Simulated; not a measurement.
# B on Ag(110): change of the work function

Aim: the work function of Ag(110) at several coverages of B (shortbridge site), and the dipole that each adsorbate carries.

Method: plane-wave DFT, PBE, built-in PAW, in the first sound run; inputs show where later runs differ.

### Step 1. Set-up

The cell holds 5 atoms: 5 Ag. Cell: a = 4.090 Å, b = 2.892 Å, c = 23.784 Å, α = 90.0°, β = 90.0°, γ = 90.0°. Vacuum lies along c.

### Step 2. The clean slab

The bare slab comes first, as the zero from which every change is counted. The two lowest layers are held at bulk places and the upper ones relax. The dipole correction removes the false field that a one-sided slab makes across the periodic vacuum, so each face gets a flat vacuum level of its own.

The input, input.yaml:

```yaml
crystal:
  lattice:
    - [4.09, 0.0, 0.0]
    - [0.0, 2.8920667351, 0.0]
    - [0.0, 0.0, 23.7841334701]
  atoms:
    - { symbol: Ag, position: [0.0, 0.0, 0.3784035273] }
    - { symbol: Ag, position: [0.5, 0.5, 0.4392017637] }
    - { symbol: Ag, position: [0.0, 0.0, 0.5] }
    - { symbol: Ag, position: [0.5, 0.5, 0.5607982363] }
    - { symbol: Ag, position: [0.0, 0.0, 0.6215964727] }
kpoints:
  mp_grid: { grid: [7, 10, 1] }
hamiltonian:
  xc: pbe
scf:
  occupations: { method: fermi_dirac, width: 0.1 }
  convergence: { dr2_threshold: 1.0e-08 }
efield:
  axis: 3
  dipole_correction: true
  ramp_position: 0.97
  ramp_width: 0.06
relax:
  f_tol: 0.02
  max_steps: 60
  constraints: [{ sites: [0, 1] }]
output:
  write_potential: true
  write_density: true
  volumetric_format: npy
```

Started as:

```console
> dft run input.yaml --threads 4 --pin off --max-ram 12288MiB --backend cpu --events-out ev --progress --plain --runs-dir out
```

Numbers of over 12 decimals in the logs are rounded to 6 here.

Log:

```text
Engine: dft, aarch64-unknown-linux-gnu
Pseudopotentials: kind: paw
Pseudopotential: Ag, paw, valence charge 19, recommended cutoff 420 eV (normal), Ag.paw
Functional definition: PBE
  parameter kappa = 0.804
  parameter beta = 0.066725
  exchange = pbe_x(kappa = kappa, mu = beta*pi^2/3)
  correlation = pbe_c(beta = beta)
Crystal: 5 atoms, lattice volume = 281.332 Å³
Basis set: ecut = 420 eV, 5495 PW (Γ), exchange–correlation on 60×40×320 points (8 copies of the dense FFT grid, shifted against one another)
Bands: 57, of which v1, the nominal top of the filled ones, is band 48 counted from 1 (47 counted from 0)
Symmetry: 4 space group operations
k-points: 24 of 70
Non-local potential: Ag, projectors of the file, l = 0: 3, l = 1: 2, l = 2: 2, l = 3: 1
PAW form: soft (Blöchl's): semilocal exchange-correlation on the pseudo side does not see the compensation charge
PAW one-centre angular grid: Ag, 590 points (default); XC on 64 Gauss nodes
Initial density: superposition of atomic densities (neutral atoms: chi_scale 0, normalization atom), corrected by the library's trained network
Initial wavefunctions: pseudopotential atomic-orbital guess
Functional: x = pbe(κ = 0.804, μ = 0.219515), c = pbe(β = 0.066725)
SCF iter   1: F=—  HF=-37951.424622 eV  |F-HF|=—  |Δ(HF+E_count)|=         —  Δρ=9.86e-4  dr2=3.02e-3  ethr=1.77e-3  p=0.000 e·Å  D=7.87e-14 V/Å  ΔV_dip=-0.00 eV  dr2_dipole=2.16e-8  V_vac-E_F(+/−)=4.15/4.15 eV  ⟨swp⟩=8.3  Hψ=5724  notcnv=0  defer=13
efield: sawtooth ramp at fractional position 0.9700 (set: `efield.ramp_position`, or a place that a band, a saddle search or an elastic batch's reference lends), width 0.0600; the density the first Hamiltonian is built on has a dipole p = 0.000 e·Å; the dipole correction subtracts the counter field D = 7.87e-14 V/Å, which shifts the + side's vacuum level by -0.00 eV against the − side's; the planar-averaged density in the ramp window peaks in size at 3.7e-6 e/Å³
preconditioner: auto → LDOS  [metal: Δε(μ)=0.105 eV  Ē_g=8.598 eV  σ=0.100 eV  W_gap=0.25  n_scr=52 (ndim 8)  ℏωp=16.4 eV  f_vac=0.636  D(μ)=1.87/eV (n_scr^D=8)  β→1.0]
SCF iter   2: F=—  HF=-37951.431892 eV  |F-HF|=—  |Δ(HF+E_count)|=   7.27e-3  Δρ=1.08e-3  dr2=3.10e-3  ethr=3.17e-6  p=0.000 e·Å  D=2.94e-6 V/Å  ΔV_dip=-0.00 eV  dr2_dipole=1.41e-8  V_vac-E_F(+/−)=4.20/4.20 eV  ⟨swp⟩=3.0  Hψ=3465  notcnv=0  defer=39
SCF iter   3: F=—  HF=-37951.431126 eV  |F-HF|=—  |Δ(HF+E_count)|=   7.66e-4  Δρ=3.22e-4  dr2=1.90e-4  ethr=3.17e-6  p=0.000 e·Å  D=6.87e-7 V/Å  ΔV_dip=-0.00 eV  dr2_dipole=4.69e-9  V_vac-E_F(+/−)=4.20/4.20 eV  ⟨swp⟩=2.0  Hψ=2570  notcnv=0  defer=39
SCF iter   4: F=—  HF=-37951.431064 eV  |F-HF|=—  |Δ(HF+E_count)|=   6.20e-5  Δρ=4.91e-5  dr2=7.17e-6  ethr=2.00e-7  p=0.000 e·Å  D=6.24e-7 V/Å  ΔV_dip=-0.00 eV  dr2_dipole=1.07e-9  V_vac-E_F(+/−)=4.20/4.20 eV  ⟨swp⟩=2.2  Hψ=2470  notcnv=0  defer=39
SCF iter   5: F=—  HF=-37951.431132 eV  |F-HF|=—  |Δ(HF+E_count)|=   6.73e-5  Δρ=4.19e-5  dr2=4.25e-6  ethr=7.54e-9  p=-0.000 e·Å  D=-4.28e-7 V/Å  ΔV_dip=0.00 eV  dr2_dipole=3.25e-11  V_vac-E_F(+/−)=4.20/4.20 eV  ⟨swp⟩=2.8  Hψ=2567  notcnv=0  defer=39
SCF iter   6: F=—  HF=-37951.431131 eV  |F-HF|=—  |Δ(HF+E_count)|=   6.61e-7  Δρ=1.00e-5  dr2=2.50e-7  ethr=4.48e-9  p=-0.000 e·Å  D=-2.58e-7 V/Å  ΔV_dip=0.00 eV  dr2_dipole=8.94e-12  V_vac-E_F(+/−)=4.20/4.20 eV  ⟨swp⟩=2.0  Hψ=1961  notcnv=0  defer=39
SCF iter   7: F=—  HF=-37951.431131 eV  |F-HF|=—  |Δ(HF+E_count)|=   1.61e-8  Δρ=3.41e-6  dr2=2.83e-8  ethr=2.63e-10  p=-0.000 e·Å  D=-6.47e-8 V/Å  ΔV_dip=0.00 eV  dr2_dipole=8.89e-13  V_vac-E_F(+/−)=4.20/4.20 eV  ⟨swp⟩=2.0  Hψ=2325  notcnv=0  defer=39
SCF iter   8: F=-37951.431131 eV  HF=-37951.431131 eV  |F-HF|=1.20e-9  |Δ(HF+E_count)|=   1.07e-8  Δρ=6.64e-7  dr2=1.43e-9  ethr=1.05e-11  p=-0.000 e·Å  D=-5.26e-8 V/Å  ΔV_dip=0.00 eV  dr2_dipole=4.83e-14  V_vac-E_F(+/−)=4.20/4.20 eV  ⟨swp⟩=8.5  Hψ=8143  notcnv=0
SCF 1 converged in 8 iterations: F = -37951.431131 eV  dr2 = 1.43e-9
  greatest PAW one-centre occupation: 1.000 electrons in one spin orbital (limit 2), on the Ag atom at site 3 (counted from 0), in its partial waves of l = 0
relax step   1: F+E_penalty+E_count = -37951.43113098 eV  Δ(F+E_penalty+E_count) = +0.000e0 eV  max|allowed force component| = 3.613e-1 eV/Å  Δτ_max = 0.0000 Å  (8 SCF iters, accepted)
Initial density: handed on by an earlier stage of this run
Initial wavefunctions: those handed on with the density
iter 1 solved again at ethr=3.41e-5 eV; its pass at ethr=3.10e-3 eV (dr2=3.24e-2 eV) is discarded
SCF iter   1: F=—  HF=-37951.457990 eV  |F-HF|=—  |Δ(HF+E_count)|=         —  Δρ=3.32e-3  dr2=2.85e-2  ethr=3.41e-5  p=0.000 e·Å  D=1.01e-7 V/Å  ΔV_dip=-0.00 eV  dr2_dipole=8.19e-6  V_vac-E_F(+/−)=4.20/4.20 eV  ⟨swp⟩=2.0  Hψ=5405  notcnv=0  defer=49
efield: sawtooth ramp at fractional position 0.9700 (set: `efield.ramp_position`, or a place that a band, a saddle search or an elastic batch's reference lends), width 0.0600; the density the first Hamiltonian is built on has a dipole p = 0.000 e·Å; the dipole correction subtracts the counter field D = 1.01e-7 V/Å, which shifts the + side's vacuum level by -0.00 eV against the − side's; the planar-averaged density in the ramp window peaks in size at 4.9e-7 e/Å³
preconditioner: auto → LDOS  [metal: Δε(μ)=0.079 eV  Ē_g=8.532 eV  σ=0.100 eV  W_gap=0.19  n_scr=52 (ndim 8)  ℏωp=16.4 eV  f_vac=0.632  D(μ)=1.91/eV (n_scr^D=8)  β→1.0]
SCF iter   2: F=—  HF=-37951.455453 eV  |F-HF|=—  |Δ(HF+E_count)|=   2.54e-3  Δρ=2.50e-3  dr2=3.56e-2  ethr=3.00e-5  p=0.001 e·Å  D=9.44e-4 V/Å  ΔV_dip=-0.02 eV  dr2_dipole=5.89e-3  V_vac-E_F(+/−)=4.17/4.19 eV  ⟨swp⟩=2.1  Hψ=2518  notcnv=0  defer=49
SCF iter   3: F=—  HF=-37951.448677 eV  |F-HF|=—  |Δ(HF+E_count)|=   6.78e-3  Δρ=3.96e-4  dr2=1.56e-3  ethr=3.00e-5  p=-0.001 e·Å  D=-5.54e-4 V/Å  ΔV_dip=0.01 eV  dr2_dipole=3.69e-4  V_vac-E_F(+/−)=4.20/4.19 eV  ⟨swp⟩=2.0  Hψ=2107  notcnv=0  defer=49
SCF iter   4: F=—  HF=-37951.448773 eV  |F-HF|=—  |Δ(HF+E_count)|=   9.60e-5  Δρ=4.92e-4  dr2=6.41e-4  ethr=1.65e-6  p=-0.001 e·Å  D=-5.75e-4 V/Å  ΔV_dip=0.01 eV  dr2_dipole=7.14e-6  V_vac-E_F(+/−)=4.20/4.18 eV  ⟨swp⟩=2.0  Hψ=2490  notcnv=0  defer=49
SCF iter   5: F=—  HF=-37951.448608 eV  |F-HF|=—  |Δ(HF+E_count)|=   1.65e-4  Δρ=5.90e-5  dr2=1.26e-5  ethr=6.75e-7  p=-0.001 e·Å  D=-8.35e-4 V/Å  ΔV_dip=0.02 eV  dr2_dipole=9.42e-7  V_vac-E_F(+/−)=4.20/4.18 eV  ⟨swp⟩=2.0  Hψ=2450  notcnv=0  defer=49
SCF iter   6: F=—  HF=-37951.448654 eV  |F-HF|=—  |Δ(HF+E_count)|=   4.60e-5  Δρ=1.27e-5  dr2=4.39e-7  ethr=1.33e-8  p=-0.001 e·Å  D=-7.66e-4 V/Å  ΔV_dip=0.02 eV  dr2_dipole=1.23e-8  V_vac-E_F(+/−)=4.20/4.19 eV  ⟨swp⟩=2.0  Hψ=2101  notcnv=0  defer=49
SCF iter   7: F=—  HF=-37951.448671 eV  |F-HF|=—  |Δ(HF+E_count)|=   1.66e-5  Δρ=4.05e-6  dr2=4.19e-8  ethr=4.62e-10  p=-0.001 e·Å  D=-7.43e-4 V/Å  ΔV_dip=0.02 eV  dr2_dipole=1.70e-9  V_vac-E_F(+/−)=4.20/4.19 eV  ⟨swp⟩=2.0  Hψ=2138  notcnv=0  defer=49
SCF iter   8: F=-37951.448671 eV  HF=-37951.448671 eV  |F-HF|=1.37e-8  |Δ(HF+E_count)|=   7.13e-8  Δρ=1.61e-6  dr2=7.55e-9  ethr=1.05e-11  p=-0.001 e·Å  D=-7.31e-4 V/Å  ΔV_dip=0.02 eV  dr2_dipole=5.23e-10  V_vac-E_F(+/−)=4.20/4.19 eV  ⟨swp⟩=9.0  Hψ=8781  notcnv=0
SCF 2 converged in 8 iterations: F = -37951.448671 eV  dr2 = 7.55e-9
relax step   2: F+E_penalty+E_count = -37951.44867082 eV  Δ(F+E_penalty+E_count) = -1.754e-2 eV  max|allowed force component| = 8.179e-2 eV/Å  Δτ_max = 0.1736 Å  (8 SCF iters, accepted)
SCF iter   1: F=—  HF=-37951.451736 eV  |F-HF|=—  |Δ(HF+E_count)|=         —  Δρ=1.05e-3  dr2=2.98e-3  ethr=2.89e-5  p=-0.001 e·Å  D=-7.31e-4 V/Å  ΔV_dip=0.02 eV  dr2_dipole=3.42e-5  V_vac-E_F(+/−)=4.20/4.18 eV  ⟨swp⟩=3.5  Hψ=3390  notcnv=0  defer=49
efield: sawtooth ramp at fractional position 0.9700 (set: `efield.ramp_position`, or a place that a band, a saddle search or an elastic batch's reference lends), width 0.0600; the density the first Hamiltonian is built on has a dipole p = -0.001 e·Å; the dipole correction subtracts the counter field D = -7.31e-4 V/Å, which shifts the + side's vacuum level by +0.02 eV against the − side's; the planar-averaged density in the ramp window peaks in size at 4.0e-7 e/Å³
preconditioner: auto → LDOS  [metal: Δε(μ)=0.014 eV  Ē_g=8.564 eV  σ=0.100 eV  W_gap=0.03  n_scr=52 (ndim 8)  ℏωp=16.4 eV  f_vac=0.634  D(μ)=1.90/eV (n_scr^D=8)  β→1.0]
SCF iter   2: F=—  HF=-37951.451620 eV  |F-HF|=—  |Δ(HF+E_count)|=   1.16e-4  Δρ=8.63e-4  dr2=3.60e-3  ethr=3.13e-6  p=-0.002 e·Å  D=-1.21e-3 V/Å  ΔV_dip=0.03 eV  dr2_dipole=4.25e-4  V_vac-E_F(+/−)=4.22/4.19 eV  ⟨swp⟩=2.2  Hψ=2696  notcnv=0  defer=49
SCF iter   3: F=—  HF=-37951.450873 eV  |F-HF|=—  |Δ(HF+E_count)|=   7.47e-4  Δρ=1.60e-4  dr2=1.28e-4  ethr=3.13e-6  p=-0.001 e·Å  D=-5.83e-4 V/Å  ΔV_dip=0.01 eV  dr2_dipole=1.29e-5  V_vac-E_F(+/−)=4.20/4.19 eV  ⟨swp⟩=2.0  Hψ=2082  notcnv=0  defer=49
SCF iter   4: F=—  HF=-37951.450884 eV  |F-HF|=—  |Δ(HF+E_count)|=   1.08e-5  Δρ=1.92e-4  dr2=8.72e-5  ethr=1.35e-7  p=-0.001 e·Å  D=-6.72e-4 V/Å  ΔV_dip=0.02 eV  dr2_dipole=4.64e-7  V_vac-E_F(+/−)=4.20/4.19 eV  ⟨swp⟩=2.1  Hψ=2392  notcnv=0  defer=49
SCF iter   5: F=—  HF=-37951.450904 eV  |F-HF|=—  |Δ(HF+E_count)|=   2.02e-5  Δρ=1.45e-5  dr2=1.20e-6  ethr=9.18e-8  p=-0.001 e·Å  D=-5.89e-4 V/Å  ΔV_dip=0.01 eV  dr2_dipole=1.27e-7  V_vac-E_F(+/−)=4.20/4.19 eV  ⟨swp⟩=2.0  Hψ=2388  notcnv=0  defer=49
SCF iter   6: F=—  HF=-37951.450914 eV  |F-HF|=—  |Δ(HF+E_count)|=   9.79e-6  Δρ=3.70e-6  dr2=2.96e-8  ethr=1.26e-9  p=-0.001 e·Å  D=-6.08e-4 V/Å  ΔV_dip=0.01 eV  dr2_dipole=6.16e-11  V_vac-E_F(+/−)=4.20/4.19 eV  ⟨swp⟩=2.0  Hψ=2022  notcnv=0  defer=49
SCF iter   7: F=-37951.450914 eV  HF=-37951.450914 eV  |F-HF|=4.51e-9  |Δ(HF+E_count)|=   6.90e-8  Δρ=1.49e-6  dr2=6.68e-9  ethr=1.05e-11  p=-0.001 e·Å  D=-6.16e-4 V/Å  ΔV_dip=0.01 eV  dr2_dipole=7.11e-10  V_vac-E_F(+/−)=4.20/4.19 eV  ⟨swp⟩=9.0  Hψ=8578  notcnv=0
SCF 3 converged in 7 iterations: F = -37951.450914 eV  dr2 = 6.68e-9
relax step   3: F+E_penalty+E_count = -37951.45091376 eV  Δ(F+E_penalty+E_count) = -2.243e-3 eV  max|allowed force component| = 8.794e-3 eV/Å  Δτ_max = 0.0489 Å  (7 SCF iters, accepted)
NSCF: frozen V_eff on 24 k-points
the search or the solves at the SCF's close seem to have found levels that the self-consistency loop had missed (the run counts 1). By its estimate they hold under 1e-12 electrons; where the run keeps them, the occupations were computed again with them
WARN: The input density's exchange-correlation potential varies sharply where the density is thin. Do not read a vacuum level from v_tot or v_xc, or from such a field of the output density. On a cell that repeats whose density bears no net charge and no dipole along the vacuum's axis use v_es (v_loc + v_h of the components); under efield.dipole_correction with no amplitude use v_es + v_field, which holds any external [...]
SCF converged after 7 iterations
Free energy (F): -37951.450914 eV
Harris-Foulkes:  -37951.450914 eV  (|F-HF|=4.51e-9)
Internal energy: -37951.390920 eV  (E = F + TS)
E sigma→0 (E₀):  -37951.420917 eV
Entropy (-TS):   -0.059994 eV (-11.999 meV/atom)
Fermi energy:    2.336443 eV
Dipole field:    D = -0.000646 V/Å  (p = -0.001004 e·Å, saw-weighted, corrected)
Work function:   Φ+ = 4.2035 eV   Φ− = 4.1882 eV
Levels:          The Fermi level and band energies are counted from a zero that moves with the ramp; work functions are not
--- Per-component energies (eV) ---
  E_band       = -2573.076982
  E_kinetic    = 2635.761656
  E_local      = -143307.722652  (includes V_loc(G=0)·N_el)
  E_nonlocal   = 401.904343
  E_hartree    = 70464.554211
  E_xc         = -921.493021
  E_vxc        = -1170.385213  (∫ρ·V_xc dr)
  E_paw        = -19512.396260  (= ΣΔE_a)
  E_vpaw       = -2061.744148  (= ΣTr[D̂ρ^β])
  E_aug_tail   = 0.001617  (compensation charges beyond the density's cutoff)
  E_efield     = 0.000000  (sawtooth field / dipole correction)
  E_vefield    = 0.002778  (∫n·V_field dr)
  E_ewald      = 52287.999186
  E_smearing   = -0.059994  (= −TS)
  E_closure    = 0.000000  (closes the sum)
  Σ components = -37951.450914   (vs F -37951.450914, Δ=0.00e0)
--- Forces (eV/Å), atoms counted from 1 ---
  atom   1  Ag     0.00000000     0.00000000     0.15027097
  atom   2  Ag     0.00000000    -0.00000000    -0.15031178
  atom   3  Ag     0.00000000    -0.00000000    -0.00373612
  atom   4  Ag     0.00000000     0.00000000     0.00879359
  atom   5  Ag     0.00000000    -0.00000000    -0.00505451
  max |Σ_I F_I| component: 3.78e-5 eV/Å
--- Band table (eV; the first three rows and the last of 24) ---
  k-point 0: bands = [... 44 lower, -0.6795, -0.5845, -0.3925, 0.7986, 2.9819, 5.0979, 5.2657, 6.4723, ... 5 higher]
  k-point 1: bands = [... 44 lower, -0.7075, -0.5319, -0.4509, 0.9542, 3.1985, 5.4688, 5.5274, 6.6551, ... 5 higher]
  k-point 2: bands = [... 44 lower, -0.6725, -0.5896, -0.3929, 1.4171, 3.7973, 6.0364, 6.6467, 7.1933, ... 5 higher]
  k-point 23: bands = [... 44 lower, -0.4265, 2.9366, 3.0771, 4.9098, 5.1482, 6.3242, 6.3675, 6.9466, ... 5 higher]
--- Relaxed structure (3 steps of the walk, 3 accepted, 0 SCFs on fresh bases) ---
  F+E_penalty+E_count = -37951.45091376 eV   max|allowed force component| = 8.794e-3 eV/Å
  atoms:
    - { symbol: Ag, position: [0.0, 0.0, 0.378404] }
    - { symbol: Ag, position: [0.5, 0.500000, 0.4392017637] }
    - { symbol: Ag, position: [0.0, 8.479360257382615e-19, 0.501857] }
    - { symbol: Ag, position: [0.5, 0.500000, 0.566042] }
    - { symbol: Ag, position: [0.0, 1.1024162248443772e-18, 0.624011] }
```

It took 27 s on 4 threads of Arm Neoverse V1, shared host; peak memory 0.73 GiB.

The steps of the relaxation:

```
step  energy less that of the first step (eV)  largest force component (eV/Å)
   1                                   0.0000                          0.3613
   2                                  -0.0175                          0.0818
   3                                  -0.0198                          0.0088
```

Forces are held to the 4 operations that the run works with; a distortion that breaks them can't arise in this run.

The atoms that moved most (Å):

```csv
atom,dx,dy,dz,length
Ag4,0.000,0.000,0.125,0.125
Ag5,0.000,0.000,0.057,0.057
Ag3,0.000,0.000,0.044,0.044
```

Final coordinates:

```cif
data_structure
_symmetry_space_group_name_H-M 'P 1'
_symmetry_Int_Tables_number 1
_cell_length_a 4.0900
_cell_length_b 2.8921
_cell_length_c 23.7841
_cell_angle_alpha 90.000
_cell_angle_beta 90.000
_cell_angle_gamma 90.000
_cell_volume 281.33
loop_
_atom_site_label
_atom_site_type_symbol
_atom_site_fract_x
_atom_site_fract_y
_atom_site_fract_z
_atom_site_occupancy
Ag1 Ag 0.00000 0.00000 0.37840 1
Ag2 Ag 0.50000 0.50000 0.43920 1
Ag3 Ag 0.00000 0.00000 0.50186 1
Ag4 Ag 0.50000 0.50000 0.56604 1
Ag5 Ag 0.00000 0.00000 0.62401 1
```

This step gave:

* energy at zero smearing: -37951.4209 eV
* work function, upper face: 4.204 eV
* dipole along the normal: -0.001004 e·Å

Running mean over 1.446 Å of the planar mean; the ramp of the sawtooth is left out. Table of electron's electrostatic potential energy less the Fermi level by z:

```
z (Å)  electron's electrostatic potential energy less the Fermi level (eV)
  3.0                                                                 4.19
  3.5                                                                 4.19
  4.0                                                                 4.19
  4.5                                                                 4.19
  5.0                                                                 4.19
  5.5                                                                 4.18
  6.0                                                                 4.17
  6.5                                                                 4.11
  7.0                                                                 3.92
  7.5                                                                 3.16
  8.0                                                                0.841
  8.5                                                                -2.47
  9.0                                                                -4.89
  9.5                                                                -5.68
 10.0                                                                -5.83
 10.5                                                                -5.79
 11.0                                                                -5.69
 11.5                                                                -5.69
 12.0                                                                -5.63
 12.5                                                                -5.47
 13.0                                                                -5.54
 13.5                                                                -5.97
 14.0                                                                -6.24
 14.5                                                                -5.95
 15.0                                                                -4.47
 15.5                                                                -1.45
 16.0                                                                 1.76
 16.5                                                                 3.56
 17.0                                                                 4.02
 17.5                                                                 4.15
 18.0                                                                 4.19
 18.5                                                                 4.20
 19.0                                                                 4.20
 19.5                                                                 4.20
 20.0                                                                 4.20
 20.5                                                                 4.20
```

The relaxation took 3 steps and lowered the energy by 0.020 eV; the largest force on the free atoms ends at 0.0088 eV/Å.

The work function of the upper face is 4.20 eV.

(Part 1 of 5 ends here.)

[Logs are printed without paths, hosts, clocks, repeated set-up lines and the standing remarks that a program may print on its own settings, such as how far it seeks lower states.]

[Hosts, paths, dates, database ids (printed as entryN), source tags and the programs' standing remarks are cut or masked in the printed files.]

[Maps of the electrostatic potential energy from the program leave out the sawtooth potential of an applied field or a dipole correction, so their vacuum need not be flat; planar profiles and work functions include it.]
